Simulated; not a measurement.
**Si₃N₄ — field gradients at the nuclei**

The cell is a COD entry whose atoms were relaxed with PBE, the cell held.

```xyz
28
Lattice="7.7910 0.0000 0.0000 -3.8955 6.7472 0.0000 0.0000 0.0000 5.6492" Properties=species:S:1:pos:R:3 pbc="T T T"
Si   -1.3525    3.4547    3.8530
Si    1.5799    3.8486    3.8530
Si   -0.2274    6.1911    3.8530
Si    3.6681    0.5561    1.0284
Si    2.5430    3.2925    1.0284
Si    5.4754    2.8986    1.0284
Si    1.3227    1.1299    2.6795
Si    6.1511    0.5805    2.6795
Si    4.2127    5.0367    2.6795
Si    0.3172    1.7105    5.5041
Si   -2.5728    5.6173    5.5041
Si    2.2556    6.1667    5.5041
N     0.0000    0.0000    2.6837
N     0.0000    0.0000   -0.1409
N     0.0000    4.4981    3.5322
N     3.8955    2.2491    0.7076
N     2.7314    4.1162    2.5694
N     2.8605    0.3074    2.5694
N     6.0945    2.3236    2.5694
N     2.1990    4.4236    5.3940
N    -1.1641    2.6310    5.3940
N    -1.0350    6.4398    5.3940
N     1.2140    2.1505    4.0717
N     5.3216   -0.0239    4.0717
N     5.1509    4.6206    4.0717
N     1.2554    2.1266    1.2471
N    -2.6815    4.5967    1.2471
N     1.4261    6.7711    1.2471
```

Atoms are numbered from 1 in the order listed; like atoms form one site, named after its first atom.

Computed with an electronic-structure code: DFT, r2SCAN, plane waves and PAW, scalar-relativistic, 500 eV cutoff, Γ-centred 4×4×5 k-points, Fermi–Dirac smearing 0.02 eV.

Conventions: |V_zz| ≥ |V_yy| ≥ |V_xx|, η = (V_xx − V_yy)/V_zz, C_Q = eQV_zz/h. Directions are in the Cartesian axes of the cell vectors above, for the atom listed; none is given where the gradient is under 0.02 or η is above 0.95.

(1) Give the quadrupolar parameters of the distinct sites.

Answers

(1) 

```tsv
site	first atom	first shell	V_zz (10²¹ V/m²)	η	direction of V_zz (x, y, z)
Si1	1	4 N at 1.74–1.76 Å	-1.57	0.96	–
Si7	7	4 N at 1.73–1.75 Å	0.88	0.75	-0.32 0.71 -0.62
N13	13	3 Si at 1.74 Å	-5.71	0.00	0.00 0.00 1.00
N15	15	3 Si at 1.74 Å	-3.83	0.00	0.00 0.00 1.00
N17	17	3 Si at 1.75–1.76 Å	-4.65	0.12	-0.55 0.77 -0.32
N23	23	3 Si at 1.73–1.75 Å	-4.55	0.12	0.87 -0.29 0.39
```

An axis of threefold or higher order runs through N13 and N15, so V_zz lies along it and η is zero. At N17 and N23 V_zz stands upright on the plane through its three neighbours (within 4°) in each case.

The database positions were far from equilibrium, so the relaxed structure may not be the compound's real one. Where η is near 1 the sign of V_zz means little.

Cost: the run behind this (28 atoms in its input) needed 2.5 min of wall time on one thread of Arm Neoverse V1. The command was `dft run input.yaml --threads 1 --pin off --max-ram 2560MiB --backend cpu --events-out ev --progress --plain --runs-dir out`. The host was shared with other jobs. The program was a development build.
